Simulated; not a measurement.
# Settings compared: YbSi2Ni2

The command:

```bash
dft run input.yaml --threads 1 --pin off --max-ram 2560MiB --backend cpu --events-out ev --progress --plain --runs-dir out
```

The input file (plane waves):

```yaml
crystal:
  lattice:
    - [0.0, 3.991549, 0.0]
    - [3.991549, 0.0, 0.0]
    - [1.995774, 1.995774, -4.68455]
  atoms:
    - { symbol: Yb, position: [0.0, 0.0, 0.0] }
    - { symbol: Si, position: [0.3783, 0.3783, 0.2434] }
    - { symbol: Si, position: [0.6217, 0.6217, 0.7566] }
    - { symbol: Ni, position: [0.75, 0.25, 0.5] }
    - { symbol: Ni, position: [0.25, 0.75, 0.5] }
  symmetry: { tolerance: 0.0003 }
kpoints:
  mp_grid: { grid: [5, 5, 5], shift: [0, 0, 0] }
magnetization:
  spin_polarized: false
scf:
  occupations: { method: fermi_dirac }
hamiltonian:
  pseudopotentials: { kind: paw }
  xc: r2scan
basis:
  ecutwfc: 500
output:
  forces: true
  stress: true
  eigenvalues: true
  write_density: true
  write_potential: true
  elf: true
  volumetric_format: npy
relax:
  max_steps: 40
  cell: {}
```

Origin of the cell: a known structure type with other elements, at an estimated volume, so it need not be a known compound.

The smearing width isn't typed, so it takes its default of 0.1 eV.

Output of this run (shortened):

```
Pseudopotentials: kind: paw
Pseudopotential: Yb, paw, valence charge 24, recommended cutoff 500 eV (meta_gga), Yb.paw
Pseudopotential: Si, paw, valence charge 4, recommended cutoff 500 eV (meta_gga), Si.paw
Pseudopotential: Ni, paw, valence charge 18, recommended cutoff 500 eV (meta_gga), Ni.paw
Functional definition: r2SCAN
  exchange = r2scan_x(k0 = k0, k1 = k1, a1 = a1)
  correlation = r2scan_c
Crystal: 5 atoms, lattice volume = 74.636 Å³
Basis set: ecut = 500 eV, 1905 PW (Γ), exchange–correlation on 120×120×160 points (64 copies of the dense FFT grid, shifted against one another)
Bands: 41, of which v1, the nominal top of the filled ones, is band 34 counted from 1 (33 counted from 0)
Symmetry: 16 space group operations
[… 11 lines left out …]
Initial density: superposition of atomic densities (neutral atoms: chi_scale 0, normalization atom), corrected by the library's trained network
Functional: x = r2scan, c = r2scan; τ floored in thin density (d = 2e-4 eV/Å³)
SCF iter   1: F=—  HF=-26778.325425 eV  Δρ=3.95e-2  dr2=1.02e0  dr2_τ=1.11e-1  defer=1
SCF iter   2: F=—  HF=-26782.495024 eV  Δρ=3.86e-1  dr2=1.11e2  dr2_τ=7.49e-2  defer=19  recentre
SCF iter   3: F=—  HF=-26778.428729 eV  Δρ=3.29e-2  dr2=7.37e-1  dr2_τ=1.29e-2
SCF iter   4: F=—  HF=-26778.373375 eV  Δρ=1.55e-2  dr2=1.64e-1  dr2_τ=9.02e-4  defer=3
SCF iter   5: F=—  HF=-26778.359827 eV  Δρ=1.33e-2  dr2=1.44e-1  dr2_τ=3.05e-4  defer=5
[… 7 lines left out …]
SCF iter  13: F=—  HF=-26778.355639 eV  Δρ=3.01e-5  dr2=9.54e-7  dr2_τ=2.83e-8  defer=15
SCF iter  14: F=—  HF=-26778.355640 eV  Δρ=8.65e-5  dr2=5.29e-6  dr2_τ=1.21e-8  defer=15  recentre
SCF iter  15: F=—  HF=-26778.355639 eV  Δρ=2.15e-5  dr2=2.69e-7  dr2_τ=2.16e-9  defer=15
SCF iter  16: F=—  HF=-26778.355640 eV  Δρ=2.47e-5  dr2=4.16e-7  dr2_τ=1.41e-9
SCF iter  17: F=-26778.355639 eV  HF=-26778.355639 eV  Δρ=1.03e-5  dr2=6.75e-8  dr2_τ=9.04e-10
relax step   1: F+E_penalty+E_count = -26778.355639 eV  Δ(F+E_penalty+E_count) = +0.000e0 eV  max|allowed force component| = 1.372e0 eV/Å  Δτ_max = 0.0000 Å  P = -2.717 GPa  Ω = 74.636 Å³  (1 […]
relax step   2: F+E_penalty+E_count = -26778.451886 eV  Δ(F+E_penalty+E_count) = -9.625e-2 eV  max|allowed force component| = 7.223e-1 eV/Å  Δτ_max = 0.0139 Å  P = -1.163 GPa  Ω = 73.634 Å³ […]
relax step   3: F+E_penalty+E_count = -26778.482568 eV  Δ(F+E_penalty+E_count) = -3.068e-2 eV  max|allowed force component| = 1.645e-1 eV/Å  Δτ_max = 0.0253 Å  P = +0.338 GPa  Ω = 73.020 Å³ […]
relax step   4: F+E_penalty+E_count = -26778.484892 eV  Δ(F+E_penalty+E_count) = -2.324e-3 eV  max|allowed force component| = 1.941e-3 eV/Å  Δτ_max = 0.0134 Å  P = +0.121 GPa  Ω = 73.286 Å³ […]
relax step   5: F+E_penalty+E_count = -26778.484875 eV  Δ(F+E_penalty+E_count) = +1.680e-5 eV  max|allowed force component| = 2.362e-3 eV/Å  Δτ_max = 0.0001 Å  P = -0.038 GPa  Ω = 73.372 Å³ […]
relax step   6: F+E_penalty+E_count = -26778.484481 eV  Δ(F+E_penalty+E_count) = +3.933e-4 eV  max|allowed force component| = 2.402e-3 eV/Å  Δτ_max = 0.0000 Å  P = -0.044 GPa  Ω = 73.372 Å³  stress off target by 5.11e-2 GPa […]
relax step   7: F+E_penalty+E_count = -26778.484496 eV  Δ(F+E_penalty+E_count) = -1.437e-5 eV  max|allowed force component| = 3.529e-5 eV/Å  Δτ_max = 0.0000 Å  P = -0.001 GPa  Ω = 73.348 Å³ […]
relax step   8: F+E_penalty+E_count = -26778.484476 eV  Δ(F+E_penalty+E_count) = +2.000e-5 eV  max|allowed force component| = 2.835e-5 eV/Å  Δτ_max = 0.0000 Å  P = -0.001 GPa  Ω = 73.348 Å³  stress off target by 1.36e-3 GPa […]
SCF 8 converged in 6 iterations: F = -26778.484476 eV  dr2 = 4.47e-11
basis re-selected at this cell: Δ(F+E_penalty+E_count) = +2.000e-5 eV, ΔP = -0.000 GPa vs the last step (what re-selecting the basis moved, of the pressure what is left beyond the Pulay corre […]
SCF converged after 6 iterations
Free energy (F): -26778.484476 eV
Harris-Foulkes:  -26778.484476 eV  (|F-HF|=2.55e-11)
Internal energy: -26778.298164 eV  (E = F + TS)
E sigma→0 (E₀):  -26778.391320 eV
Entropy (-TS):   -0.186312 eV (-37.262 meV/atom)
Fermi energy:    14.576872 eV
--- Per-component energies (eV) ---
  E_band       = -596.723201
  E_kinetic    = 1018.243832
  E_local      = -14547.078742  (includes V_loc(G=0)·N_el)
  E_nonlocal   = 1857.715847
  E_hartree    = 6303.835407
  E_xc         = -429.457476
  E_vxc        = -575.046957  (∫ρ·V_xc dr)
  E_paw        = -11683.158757  (= ΣΔE_a)
  E_vpaw       = -994.724245  (= ΣTr[D̂ρ^β])
  E_aug_tail   = 0.000485  (compensation charges beyond the density's cutoff)
  E_vtau       = 36.495255  (kinetic-family band-sum trace: ∫τ·v_τ [+ j·A + Jᵃ·Aᵃ] dr)
  E_ewald      = -9298.494963
  E_core_change = 0.096203  (= ΣΔE_core)
  E_smearing   = -0.186312  (= −TS)
  Σ components = -26778.484476   (vs F -26778.484476, Δ=0.00e0)
--- Forces (eV/Å), atoms counted from 1 ---
  atom   1  Yb    -0.000000    -0.000000     0.000000
  atom   2  Si     0.000000     0.000000     0.000028
  atom   3  Si    -0.000000    -0.000000    -0.000028
  atom   4  Ni    -0.000000     0.000000    -0.000000
  atom   5  Ni     0.000000    -0.000000     0.000000
  max |Σ_I F_I| component: 6.94e-18 eV/Å
--- Stress (GPa, compression-positive) ---
       -0.001362       0.000000       0.000000
        0.000000      -0.001362       0.000000
        0.000000       0.000000      -0.000052
  P = ⅓ Tr σ = -0.0009 GPa (-0.009 kbar)
--- Relaxed structure (6 steps of the walk, 6 accepted, 2 SCFs on fresh bases) ---
  F+E_penalty+E_count = -26778.484476 eV   max|allowed force component| = 2.835e-5 eV/Å   (the final SCF, on the basis selected at the relaxed cell)
  cell:  # Å, volume = 73.3481 Å³
    - [-5.575e-15, 3.915234, -2.089e-7]
    - [3.915234, -5.575e-15, -2.089e-7]
    - [1.957617, 1.957617, -4.784904]
  atoms:
    - { symbol: Yb, position: [0.0, 0.0, -1.481e-19] }
    - { symbol: Si, position: [0.372678, 0.372678, 0.254644] }
    - { symbol: Si, position: [0.627322, 0.627322, 0.745356] }
    - { symbol: Ni, position: [0.750000, 0.250000, 0.500000] }
    - { symbol: Ni, position: [0.250000, 0.750000, 0.500000] }
```

The same input was run again with these changes:

1. `kpoints.mp_grid.grid` [5, 5, 5] → [6, 6, 6]
2. `scf.lower_state_search` default → "off"
3. `scf.n_extra_bands` default → 32; `hamiltonian.xc` r2scan → rpbe
4. `basis.ecutwfc` 500 → "550 eV"; `scf.occupations.width` default → 0.05; `hamiltonian.hubbard` default → { sites: [{ species: Yb, l: f, u_eff: 1.0 }], double_counting: fll }

```
 run        end  SCF iterations  volume (Å³/atom)  max force component (eV/Å)  moment (μB)  ΔE(σ→0) (meV/atom)
base  converged              85             14.67                       0.000            –                   0
   1  converged              84             14.68                       0.000            –               -3.59
   2  converged              87             14.67                       0.000            –                0.00
   3  converged              53             15.42                       0.000            –                   –
   4  converged              70             14.72                       0.000            –                   –
```

Energies are compared only where functional, datasets, charge and starting cell are the same.

Caveats of the base run: f shells without a U or exact exchange are poorly placed; no spin polarisation, so a magnetic state may lie lower; no spin-orbit coupling, though heavy elements are present; the k mesh is coarse if the cell is a metal; the relaxation held the start's symmetry, so the end may be a saddle point.

Run 3: forces of this functional can be a tenth off on datasets made under PBE.

The base run took 63 s of wall time on 1 CPU thread(s) of a shared host, from the program's own first density.
